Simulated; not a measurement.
Theory: DFT PBE, scalar-relativistic, plane waves, PAW. Settings: cutoff 420 eV, Γ-centred meshes spaced at most about 0.3 Å⁻¹ (2π included), Gaussian smearing. Spin is collinear.

All energies are static (0 K, no zero-point motion).

Two relaxed structures of MgCoC4N4:

1. (parallel moments up to 0.9 μB) Space group P4/mmm (No. 123), tetragonal, a = 7.394 Å, c = 5.868 Å. Mg is surrounded by 4 C at 2.21 Å; Co has 4 N at 1.85 Å; around C lie 1 N at 1.17 Å and 1 Mg at 2.21 Å; N has 1 C at 1.17 Å and 1 Co at 1.85 Å.

2. (parallel moments up to 2.0 μB) Space group P-43m (No. 215), cubic, a = 5.946 Å. Mg is surrounded by 4 N at 2.05 Å; around Co lie 4 C at 1.93 Å; C has 1 N at 1.17 Å and 1 Co at 1.93 Å; N is surrounded by 1 C at 1.17 Å and 1 Mg at 2.05 Å.

Problem. Which is lower in energy, and by how much?

Solution. Cell 2 is lower, by 208 meV/atom. Cell 1 has space group P4/mmm (No. 123), 32.1 Å³/atom and a gap of 0.80 eV on its mesh; cell 2 has space group P-43m (No. 215), 21.0 Å³/atom and a gap of 1.49 eV. The shortest distance is 1.17 Å (C–N) in cell 1 and 1.17 Å (C–N) in cell 2. Even the lower one lies +0.12 eV/atom against the reference forms of the elements (uncorrected), a margin that errors in the energy of the gaseous reference can exceed. Both come from invented guesses.

Weakly bound directions are ill-defined at this level, which has no dispersion term (P4/mmm), and this can change margins and order among such cells. Kohn–Sham gaps at this level usually fall short of measured ones. The magnetic state reached may not be the lowest. Cells relaxed within their symmetry can be saddle points. Some candidate types were left out of the draw beforehand, so a known form may be missing.
